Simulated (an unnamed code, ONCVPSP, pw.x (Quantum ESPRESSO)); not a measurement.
## Mo: does the ONCV potential hold in the solid?

ONCVPSP 4.0.1.1 (patched build) input, shortened (lines: element, Z, core and valence counts, functional; n l f; lmax; l rc ep ncon nbas qcut; lloc lpopt rc5 dvloc0; l nproj debl; icmod fcfact rcfact), LDA (Perdew-Wang 92), scalar-relativistic:

```
  Mo 42.00    6    4  -001012      upf
    1    0    2.00
    2    0    2.00
    2    1    6.00
    3    0    2.00
    3    1    6.00
    3    2   10.00
    4    0    2.00
    4    1    6.00
    4    2    5.00
    5    0    1.00
    2
    0    1.80    0.00    3    7    7.70
    1    1.75    0.00    5    8    8.80
    2    2.40    0.00    5    9    6.60
    4    5    1.60    1.00
    0    2    2.40
    1    1    1.70
    2    2    2.60
    0    0.00    0.00
```

Atomic tests: cutoffs needed: 26 Ha and 31 Ha (the cutoffs (Ha) at which the residual kinetic energy of the hardest occupied pseudo-wave falls to 1 and 0.1 mHa per electron); ghost test: no bound ghost flagged; no localised positive-energy state flagged; largest excitation error: +29 meV (all-electron minus pseudo) for 4s2 4p6 4d3 5s0, out of 4 test configurations.

Crystal test: fcc Mo in pw.x 7.5, no spin, 14³ k-points, Fermi–Dirac smearing 0.01 Ry, cutoffs 75/300 Ry. The reference is all-electron LAPW (unnamed code) with the same functional, mesh and smearing; V0 and B0 come from Birch–Murnaghan fits to the pressures at five volumes. Errors are pseudo minus all-electron; Δ is the rms difference of the E(V) curves that follow from these fits, minima aligned, over ±6 % about the mean V0. Mesh and smearing are coarse, so the numbers serve the comparison and aren't converged zero-temperature values; the lattice is a test structure that the element need not adopt.

All-electron: a0 = 3.938 Å (V0 = 15.27 Å³/atom), B0 = 265.2 GPa.

How far does the potential miss the all-electron equation of state?

mean pressure error (GPa): -4.16; a0 (Å): 3.918; a0 error (%): -0.50; B0 error (%): +6.8; Δ (meV/atom): 13.7. This is a poor potential for the solid.

```json
{"V (Å³/atom)": "14.493", "P all-electron (GPa)": "15.36", "P pseudo (GPa)": "11.27"}
{"V (Å³/atom)": "14.875", "P all-electron (GPa)": "7.32", "P pseudo (GPa)": "3.19"}
{"V (Å³/atom)": "15.256", "P all-electron (GPa)": "0.23", "P pseudo (GPa)": "-3.94"}
{"V (Å³/atom)": "15.637", "P all-electron (GPa)": "-6.02", "P pseudo (GPa)": "-10.23"}
{"V (Å³/atom)": "16.019", "P all-electron (GPa)": "-11.54", "P pseudo (GPa)": "-15.76"}
```

At the middle volume, how do free energy and pressure move when the wave cutoff is lowered (ecutrho kept at four times it)?

```
cutoff (Ry)  shift of F (meV/atom)  shift of P (GPa)
         34                +1332.4            -27.28
         45                 +405.8            -16.80
         60                  +30.2             -2.71
```

Input at the middle volume:

```
&control
  calculation='scf', prefix='x', pseudo_dir='./', outdir='./tmp', tstress=.true., disk_io='none'
/
&system
  ibrav=0, nat=1, ntyp=1, ecutwfc=75, ecutrho=300, nbnd=15,
  occupations='smearing', smearing='fd', degauss=0.01
/
&electrons
  conv_thr=1e-09, mixing_beta=0.4, electron_maxstep=70
/
ATOMIC_SPECIES
Mo 1.0 Mo.UPF
CELL_PARAMETERS angstrom
  0.00000000 1.96850669 1.96850669
  1.96850669 0.00000000 1.96850669
  1.96850669 1.96850669 0.00000000
ATOMIC_POSITIONS crystal
Mo 0.0000 0.0000 0.0000
K_POINTS automatic
14 14 14 0 0 0
```

```bash
pw.x < Mo.scf.in > Mo.scf.out
```

Lines of the output:

```
Message from routine setup:
     using ibrav=0 with symmetry is DISCOURAGED, use correct ibrav instead
     lattice parameter (alat)  =       5.2608  a.u.
     unit-cell volume          =     102.9526 (a.u.)^3
     number of electrons       =        14.00
     number of Kohn-Sham states=           15
     kinetic-energy cutoff     =      75.0000  Ry
     charge density cutoff     =     300.0000  Ry
     scf convergence threshold =      1.0E-09
     Exchange-correlation= SLA  PW   NOGX NOGC
     number of k points=   104  Fermi-Dirac smearing, width (Ry)=  0.0100
     iteration #  1     ecut=    75.00 Ry     beta= 0.40
     total energy              =    -136.70371693 Ry
     estimated scf accuracy    <       0.10989616 Ry
     iteration #  2     ecut=    75.00 Ry     beta= 0.40
     total energy              =    -136.70847274 Ry
     estimated scf accuracy    <       0.01180234 Ry
     iteration #  3     ecut=    75.00 Ry     beta= 0.40
     total energy              =    -136.70971713 Ry
     estimated scf accuracy    <       0.00093160 Ry
     iteration #  4     ecut=    75.00 Ry     beta= 0.40
     total energy              =    -136.70979769 Ry
     estimated scf accuracy    <       0.00004101 Ry
     iteration #  5     ecut=    75.00 Ry     beta= 0.40
     total energy              =    -136.70980334 Ry
     estimated scf accuracy    <       0.00000214 Ry
     iteration #  6     ecut=    75.00 Ry     beta= 0.40
     total energy              =    -136.70980393 Ry
     estimated scf accuracy    <       0.00000042 Ry
     iteration #  7     ecut=    75.00 Ry     beta= 0.40
     total energy              =    -136.70980387 Ry
     estimated scf accuracy    <       0.00000011 Ry
     iteration #  8     ecut=    75.00 Ry     beta= 0.40
     total energy              =    -136.70980389 Ry
     estimated scf accuracy    <          1.2E-09 Ry
     iteration #  9     ecut=    75.00 Ry     beta= 0.40
     the Fermi energy is    21.1593 ev
!    total energy              =    -136.70980389 Ry
     estimated scf accuracy    <          6.4E-11 Ry
     smearing contrib. (-TS)   =      -0.00561731 Ry
     The total energy is F=E-TS. E is the sum of the following terms:
     one-electron contribution =     -17.81993255 Ry
     hartree contribution      =      17.47286534 Ry
     xc contribution           =     -15.57112223 Ry
     ewald contribution        =    -120.78599714 Ry
     convergence has been achieved in   9 iterations
          total   stress  (Ry/bohr**3)                   (kbar)     P=      -39.37
     Message from routine punch:
     Nothing written, as per user request (disk_io='none')
```

The run at the middle volume (104 k-points, 9 iterations) took about 40 s on one core of a shared host (Neoverse-N1, 64 threads, 126 GiB, load 45).
